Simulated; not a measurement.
An input:

```yaml
crystal:
  lattice:
    - [0.0, 2.1289762522, 2.1289762522]
    - [2.1289762522, 0.0, 2.1289762522]
    - [2.1289762522, 2.1289762522, 0.0]
  atoms:
    - { symbol: Ag, position: [0.0, 0.0, 0.0] }
hamiltonian:
  xc: blyp
  pseudopotentials:
    kind: paw_fr
    paw:
      Ag: "pseudopotentials/Ag.paw"
basis:
  ecutwfc: 420
  fft_grid_basis: typed
kpoints:
  mp_grid: { grid: [13, 13, 13], shift: [0, 0, 0] }
magnetization:
  noncollinear: true
  spin_orbit: true
scf:
  occupations: { method: fermi_dirac, width: 0.1 }
```

Output

```
Engine: dft, x86_64-unknown-linux-gnu
Pseudopotentials: kind: paw_fr
Pseudopotential: Ag, paw_fr, valence charge 19, recommended cutoff 420 eV (normal) 
Functional definition: BLYP
  parameter beta = 0.0042
  parameter a = 0.04918
  parameter b = 0.132
  parameter c = 0.2533
  parameter d = 0.349
  exchange = b88_x(beta = beta)
  correlation = lyp_c(a = a, b = b, c = c, d = d)
non-collinear run that drives no moment, with spin-orbit: no starting moment large enough to seed its density (crystal.atoms[].spin), no starting occupations that ask for one, no magnetisation constraint and no magnetic field, so the semilocal B_xc is pinned to zero
Crystal: 1 atoms, lattice volume = 19.299 Å³
Basis set: ecut = 420 eV, 339 PW (Γ), exchange–correlation on 48×48×48 points (8 copies of the dense FFT grid, shifted against one another)
Bands: 28, of which v1, the nominal top of the filled ones, is band 19 counted from 1 (18 counted from 0)
Symmetry: 48 space group operations + 48 with time reversal
Magnetic group: BNS 225.117 (UNI 1619), of the structure as read, at distance tolerance 2.7e-5 Å
k-points: 84 of 2197
Projection manifold: j_resolved (fully-relativistic pseudo-atomic orbitals)
Non-local potential: Ag, projectors of the file, l = 0: 3, l = 1: 4, l = 2: 4, l = 3: 2
PAW form: soft (Blöchl's): semilocal exchange-correlation on the pseudo side does not see the compensation charge
PAW frozen core: Ag, regenerated for the run's functional, and the local potential with it (the file was generated under x = pbe(κ = 0.804, μ = 0.2195149727645171), c = pbe(β = 0.06672455060314922))
PAW one-centre angular grid: Ag, 590 points (default); XC on 64 Gauss nodes
Initial density: superposition of atomic densities (chi_scale 0.1, normalization cell)
Initial wavefunctions: pseudopotential atomic-orbital guess
Functional: x = b88, c = lyp
SCF iter   1: F=—  HF=-7608.338755 eV  |F-HF|=—  |Δ(HF+E_count)|=         —  Δρ=5.81e-2  dr2=7.19e-1  dr2_m=0.00e0 (ungated)  ethr=3.10e-3  |M|=0.00e0 ∫|m|=0.00e0 μB  |m|>n=0.0e0 m-floor=0.0e0 τ_xc=0.0e0  β_m=0.30  ⟨swp⟩=7.3  Hψ=5658  notcnv=0  defer=30
SCF iter   2: F=—  HF=-7608.207788 eV  |F-HF|=—  |Δ(HF+E_count)|=   1.31e-1  Δρ=3.25e-2  dr2=2.42e-1  dr2_m=0.00e0 (ungated)  ethr=3.10e-3  |M|=0.00e0 ∫|m|=0.00e0 μB  |m|>n=0.0e0 m-floor=0.0e0 τ_xc=0.0e0  β_m=0.48  ⟨swp⟩=2.0  Hψ=1740  notcnv=0  defer=216
SCF iter   3: F=—  HF=-7608.138898 eV  |F-HF|=—  |Δ(HF+E_count)|=   6.89e-2  Δρ=7.48e-3  dr2=5.47e-3  dr2_m=0.00e0 (ungated)  ethr=1.27e-3  |M|=0.00e0 ∫|m|=0.00e0 μB  |m|>n=0.0e0 m-floor=0.0e0 τ_xc=0.0e0  β_m=0.69  ⟨swp⟩=2.0  Hψ=1743  notcnv=0  defer=240
SCF iter   4: F=—  HF=-7608.138408 eV  |F-HF|=—  |Δ(HF+E_count)|=   4.90e-4  Δρ=6.23e-4  dr2=7.07e-5  dr2_m=0.00e0 (ungated)  ethr=2.88e-5  |M|=0.00e0 ∫|m|=0.00e0 μB  |m|>n=0.0e0 m-floor=0.0e0 τ_xc=0.0e0  β_m=0.82  ⟨swp⟩=2.9  Hψ=2350  notcnv=0  defer=240
SCF iter   5: F=—  HF=-7608.138416 eV  |F-HF|=—  |Δ(HF+E_count)|=   8.15e-6  Δρ=3.39e-4  dr2=1.83e-5  dr2_m=0.00e0 (ungated)  ethr=3.72e-7  |M|=0.00e0 ∫|m|=0.00e0 μB  |m|>n=0.0e0 m-floor=0.0e0 τ_xc=0.0e0  β_m=0.84  ⟨swp⟩=1.0  Hψ=1061  notcnv=0  defer=240
SCF iter   6: F=-7608.138413 eV  HF=-7608.138413 eV  |F-HF|=5.32e-9  |Δ(HF+E_count)|=   3.63e-6  Δρ=7.83e-6  dr2=8.83e-9  dr2_m=0.00e0 (ungated)  ethr=5.26e-10  |M|=0.00e0 ∫|m|=0.00e0 μB  |m|>n=0.0e0 m-floor=0.0e0 τ_xc=0.0e0  ⟨swp⟩=2.0  Hψ=3520  notcnv=0
SCF 1 converged in 6 iterations: F = -7608.138413 eV  dr2 = 8.83e-9
SCF converged after 6 iterations
Magnetization: |M| = 0.0000 μB,  M = (+0.0000, +0.0000, +0.0000) μB
Absolute magnetization: 0.0000 μB (∫|m|)
  site 0: m = (+0.0000, +0.0000, +0.0000) μB, |m| = 0.0000 μB  (R = 1.24 Å)
Free energy (F): -7608.138413 eV
Harris-Foulkes:  -7608.138413 eV  (|F-HF|=5.32e-9)
Internal energy: -7608.127894 eV  (E = F + TS)
E sigma→0 (E₀):  -7608.133153 eV
Entropy (-TS):   -0.010519 eV (-10.519 meV/atom)
Fermi energy:    15.364497 eV
--- Per-component energies (eV) ---
  E_band       = -270.823201
  E_kinetic    = 527.300768
  E_local      = -2384.230225  (includes V_loc(G=0)·N_el)
  E_nonlocal   = 76.507662
  E_hartree    = 1074.413323
  E_xc         = -182.175205
  E_vxc        = -230.862055  (∫ρ·V_xc dr)
  E_paw        = -3921.339127  (= ΣΔE_a)
  E_vpaw       = -408.370747  (= ΣTr[D̂ρ^β])
  E_aug_tail   = 0.000277  (compensation charges beyond the density's cutoff)
  E_ewald      = -2798.687891
  E_core_change = 0.082525  (= ΣΔE_core)
  E_smearing   = -0.010519  (= −TS)
  E_closure    = -0.000000  (closes the sum)
  Σ components = -7608.138413   (vs F -7608.138413, Δ=0.00e0)
```

Cost: the run behind this took 6.9 s on one thread (processor not recorded). The program was a development build.
